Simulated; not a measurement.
A 15-atom cell of Y2Sc4O9 built on the B-type structure, 15 atoms and 120 valence electrons in a cell of about 179 Å³, was run 8 times in a plane-wave code, each time on 1 × NVIDIA H100 80GB HBM3 with 2 threads of AMD EPYC 7R13 Processor (Zen 3) (shared host). The times are single readings and vary with the host's load.

| run | k mesh | irreducible k | cutoff (eV) | plane waves | bands | SCF iterations | wall time | peak host memory (GiB) |
| --- | --- | --- | --- | --- | --- | --- | --- | --- |
| relaxation, PBE | 8×8×4 | 78 | 420 | 3579 | 75 | 83 | 48 s | 1.4 |
| relaxation, r2SCAN | 8×8×4 | 78 | 500 | 4525 | 75 | 48 | 30 s | 1.4 |
| bands, PBE | 8×8×4 | 78 | 420 | 3525 | 67 | 7 | 6.2 s | 1.6 |
| single point, r2SCAN | 8×8×4 | 78 | 500 | 4525 | 67 | 8 | ? | ? |
| single point, HSE06 | 4×4×2 | 14 | 420 | 3525 | 67 | 17 | ? | ? |
| single point, PBE+SOC | 8×8×4 | 78 | 420 | 3525 | 134 | 11 | ? | ? |
| field response, r2SCAN | 6×6×4 | 76 | 500 | 4525 | 75 | 17 | ? | ? |
| single point, PBE0 | 4×4×2 | 14 | 420 | 3525 | 67 | 21 | 75 s | 3.5 |

Task: What time and memory did the runs marked ? need?

Result:
```csv
run,wall time,peak host memory (GiB)
"single point, HSE06",79 s,3.5
"single point, PBE+SOC",13 s,1.6
"single point, r2SCAN",6.5 s,1.5
"field response, r2SCAN",2.6 min,7.7
```

Only the levels marked +SOC include spin-orbit coupling.
